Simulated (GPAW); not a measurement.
CuO:

```
CELL_PARAMETERS angstrom
3.42205 0.00000 0.00000
0.00000 3.42205 0.00000
0.00000 0.00000 4.26046
ATOMIC_POSITIONS crystal
Cu 0.00000 0.50000 0.00000
Cu 0.50000 0.00000 0.50000
O 0.00000 0.00000 0.25000
O 0.00000 0.00000 0.75000
```

Measurements of this composition are mostly on another form, of space group No. 15.

- Program: GPAW 26.7.0
- Task: relaxation of cell and atoms
- Functional: PBEsol
- Dispersion: D4
- Potentials or basis: PAW data sets generated in the run's folder for this functional
- Cutoff: 800 eV
- Basis: pw
- k mesh: 6 × 6 × 5
- Occupations: fermi-dirac, width 0.05 eV
- Spin: no spin polarisation

At the start: pressure -9.3 GPa; volume 12.47 Å³/atom.

Question: How do energy, volume and symmetry change on relaxing?

Answer: Over 11 steps the energy falls by 408.1 meV/atom and the volume is 10.67 Å³/atom (-14.5 %); space group P4_2/mmc (No. 131, to 0.05 Å).

Step by step:
```tsv
step	energy change (eV)	largest force (eV/Å)	pressure (GPa)	volume (Å³)
1	0.0000	0.0000	-9.29	49.89
2	-0.0885	0.0000	-8.77	49.51
3	-0.7778	0.0001	-3.46	46.39
4	-1.2580	0.0001	3.54	43.59
5	-1.4726	0.0001	11.28	41.16
6	-1.5145	0.0000	11.64	40.81
7	-1.5813	0.0001	8.32	40.95
8	-1.6158	0.0001	3.70	41.67
9	-1.6296	0.0001	0.77	42.38
10	-1.6324	0.0000	-0.04	42.66
11	-1.6325	0.0000	-0.02	42.67
```

Final structure:
```cif
data_structure
_symmetry_space_group_name_H-M 'P 1'
_symmetry_Int_Tables_number 1
_cell_length_a 2.8862
_cell_length_b 2.8862
_cell_length_c 5.1222
_cell_angle_alpha 90.000
_cell_angle_beta 90.000
_cell_angle_gamma 90.000
_cell_volume 42.67
loop_
_atom_site_label
_atom_site_type_symbol
_atom_site_fract_x
_atom_site_fract_y
_atom_site_fract_z
_atom_site_occupancy
Cu1 Cu 0.00000 0.50000 0.00000 1
Cu2 Cu 0.50000 0.00000 0.50000 1
O1 O 0.00000 0.00000 0.25000 1
O2 O 0.00000 0.00000 0.75000 1
```

Caveat: with this Cu data set, volumes or pressures lay over 1.5 % or 2 GPa off other programs in two to four cells of ten; the real-space grid changes only in steps as the cell moves; the run has no spin polarisation; pairwise dispersion overbinds metals, which lowers pressure and volume.

The PBEsol+D4 cell relaxation behind this (4 atoms in its input) took 10 min of wall time on one thread of Arm Neoverse V2. The host was shared, so the time is rough.
